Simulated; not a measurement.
## Structures of Si$_{2}$Se: which is lowest?

Plane-wave DFT with scalar-relativistic PAW potentials, cutoff 420 eV, Γ-centred meshes chosen by cell and gap, Gaussian smearing with energies taken to zero width. Every cell was relaxed (cell and atoms) in a run of its own, within the symmetry of its start. Functional: PBE.

Relaxed structures (starts from databases or built by putting these elements on another compound's sites):
A. Pnnm, 6 atoms in the computed cell, a = 4.950 Å, b = 7.133 Å, c = 3.300 Å; sites (symmetry × multiplicity) Si ..m × 4, Se ..2/m × 2; start: built
B. P-3m1, 3 atoms in the computed cell, a = 3.724 Å, c = 4.566 Å; sites (symmetry × multiplicity) Si 3m. × 2, Se -3m. × 1; start: built
C. P6_3/mmc, 6 atoms in the computed cell, a = 3.684 Å, c = 9.432 Å; sites (symmetry × multiplicity) Si 3m. × 4, Se -6m2 × 2; start: built
D. Fd-3m, 6 atoms in the computed cell, a = 7.484 Å; sites (symmetry × multiplicity) Si .-3m × 16, Se -43m × 8; start: built

Problem. Rank them by energy. Could pressure change the order?

Solution.
| structure | group | E − E(lowest) (meV/atom) | V (Å³/atom) | gap on mesh (eV) |
| --- | --- | --- | --- | --- |
| B | P-3m1 | 0.0 | 18.28 | 0.00 |
| C | P6_3/mmc | 36 | 18.48 | 0.00 |
| A | Pnnm | 346 | 19.42 | 0.00 |
| D | Fd-3m | 435 | 17.47 | 0.00 |

B is lowest, 36 meV/atom under C. D is denser by 0.81 Å³/atom, so pressure favours it: ΔE/ΔV, with ΔE in eV and 1 eV/Å³ = 160.2 GPa, gives about 86 GPa for equal enthalpy if both cells were rigid; at such pressures compression changes ΔV much, so this is a scale only. Other structures may lie lower than all of these, and vibrations aren't counted.

Spin polarisation was left out, and a magnetic state may lie lower.

Run times: 4 timed runs behind this (PBE cell relaxation; inputs of 3 to 6 atoms) took 26 s to 3 min of wall time each, on one thread of Arm Neoverse V1 or Arm Neoverse V2. Launch command: `dft run input.yaml --threads 1 --pin off --max-ram 2560MiB --backend cpu --events-out ev --progress --plain --runs-dir out`. The hosts were shared, so the times are rough. The program was a development build.
